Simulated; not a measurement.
# Li started on a B site next to an As vacancy in zincblende BAs, 63 atoms, charge +1

All numbers come from an electronic-structure code (PAW, plane waves, no spin–orbit coupling) at the single k point (¼, ¼, ¼) without its symmetry partners. The atoms were relaxed with PBEsol in a fixed cell; other functionals are single points on those atoms unless said otherwise. The valence top and gap of the host come from its small cell on a dense mesh, with the band extrema sought between the mesh points, lined up by the mean potential, PBEsol gap 1.08 eV, r²SCAN gap 1.36 eV. The charge correction uses an assumed dielectric constant of 9.8.

Relaxed structure:

```cif
data_structure
_symmetry_space_group_name_H-M 'P 1'
_symmetry_Int_Tables_number 1
_cell_length_a 9.5358
_cell_length_b 9.5358
_cell_length_c 9.5358
_cell_angle_alpha 90.000
_cell_angle_beta 90.000
_cell_angle_gamma 90.000
_cell_volume 867.09
loop_
_atom_site_label
_atom_site_type_symbol
_atom_site_fract_x
_atom_site_fract_y
_atom_site_fract_z
_atom_site_occupancy
B1 B 0.99914 0.99914 0.99833 1
B2 B 0.99906 0.99896 0.49760 1
B3 B 0.99899 0.50033 0.99838 1
B4 B 0.99932 0.49844 0.49821 1
B5 B 0.50009 0.99890 0.99834 1
B6 B 0.49848 0.99921 0.49818 1
B7 B 0.49858 0.49854 0.99923 1
B8 B 0.25022 0.25012 0.99911 1
B9 B 0.24918 0.24906 0.49541 1
B10 B 0.24929 0.74904 0.99836 1
B11 B 0.24490 0.75158 0.49547 1
B12 B 0.74903 0.24941 0.99849 1
B13 B 0.75151 0.24449 0.49611 1
B14 B 0.74782 0.74765 0.99973 1
B15 B 0.75641 0.75659 0.49458 1
B16 B 0.24812 0.99874 0.24804 1
B17 B 0.24971 0.99901 0.74879 1
B18 B 0.25013 0.50059 0.25043 1
B19 B 0.25040 0.50065 0.74469 1
B20 B 0.74971 0.99839 0.24826 1
B21 B 0.74897 0.99878 0.74923 1
B22 B 0.74644 0.49785 0.25133 1
B23 B 0.75450 0.49503 0.75236 1
B24 B 0.99886 0.24833 0.24836 1
B25 B 0.99914 0.24974 0.74872 1
B26 B 0.99838 0.74965 0.24818 1
B27 B 0.99911 0.74862 0.74904 1
B28 B 0.49998 0.24977 0.25022 1
B29 B 0.50066 0.24929 0.74546 1
B30 B 0.49723 0.74735 0.25054 1
B31 B 0.49496 0.75488 0.75258 1
Li1 Li 0.56917 0.56959 0.55721 1
As1 As 0.12389 0.12393 0.12317 1
As2 As 0.12336 0.12325 0.62316 1
As3 As 0.12459 0.62309 0.12455 1
As4 As 0.12279 0.62477 0.62281 1
As5 As 0.62314 0.12430 0.12436 1
As6 As 0.62499 0.12207 0.62324 1
As7 As 0.62221 0.62242 0.12614 1
As8 As 0.37473 0.37489 0.12593 1
As9 As 0.36996 0.36849 0.62355 1
As10 As 0.37311 0.87308 0.12406 1
As11 As 0.37443 0.87173 0.62032 1
As12 As 0.87298 0.37306 0.12439 1
As13 As 0.87172 0.37458 0.62043 1
As14 As 0.87325 0.87317 0.12310 1
As15 As 0.87379 0.87354 0.62574 1
As16 As 0.37395 0.12285 0.37230 1
As17 As 0.37311 0.12337 0.87393 1
As18 As 0.37171 0.62228 0.38214 1
As19 As 0.37703 0.62239 0.87091 1
As20 As 0.87507 0.12157 0.37329 1
As21 As 0.87350 0.12421 0.87355 1
As22 As 0.87206 0.62212 0.37555 1
As23 As 0.87242 0.62426 0.87291 1
As24 As 0.12335 0.37424 0.37239 1
As25 As 0.12380 0.37296 0.87369 1
As26 As 0.12172 0.87487 0.37321 1
As27 As 0.12418 0.87336 0.87349 1
As28 As 0.62242 0.36974 0.38177 1
As29 As 0.62233 0.37686 0.87091 1
As30 As 0.62193 0.87208 0.37521 1
As31 As 0.62453 0.87230 0.87304 1
```

Chemical potentials μ are those of reference phases of the elements at zero temperature by the same functional (the usual solids, diamond for C, grey Sn, and the molecules H2, N2, O2, F2, Cl2, Br2 and S8).

| functional | E(defect) − E(host) − Σ nμ + q·E_VBM (eV) | monopole (eV) | alignment (eV) | formation energy at E_F = VBM (eV) | moment (μB) | wall time, shared host |
| --- | --- | --- | --- | --- | --- | --- |
| PBEsol | 4.28 | 0.22 | -0.46 | 4.04 | 0 (no spin) | 46 s on NVIDIA H100 (relaxation) |
| r²SCAN | 4.54 | 0.22 | -0.46 | 4.30 | 0 (no spin) | 18 s on NVIDIA H100 |

Question: How does the monopole term follow by hand for this cubic cell?

Answer: q²·α·e²/(4πε₀)/(2εL) with the Madelung constant α = 2.837 and e²/4πε₀ = 14.40 eV·Å: 1 × 2.837 × 14.40 / (2 × 9.8 × 9.536) = 0.22 eV.

r²SCAN one-electron levels near the gap (the ten most localised at most), from the host's valence top, not corrected for the charge's images:

```
level (eV)  spin  filling  atoms sharing it  element of the atom with most weight
     -0.01  both     2.00              14.9                                    As
      0.15  both     0.00              15.0                                    As
      0.97  both     0.00               8.3                                     B
      0.99  both     0.00               8.0                                     B
```

The charge may sit partly in a band of the host, at the cell's one k point and not at the band edge; then the formation energy is too high and the charge correction doesn't apply as it stands.

The runs had no spin polarisation though PBEsol leaves holes or close levels at the Fermi level; a state of higher spin may be lower.

All elements are taken at their own reference at once; growth conditions shift these energies, within the limits that competing phases set.

One k point and a cell of this size can leave errors of several tenths of an eV in such numbers.
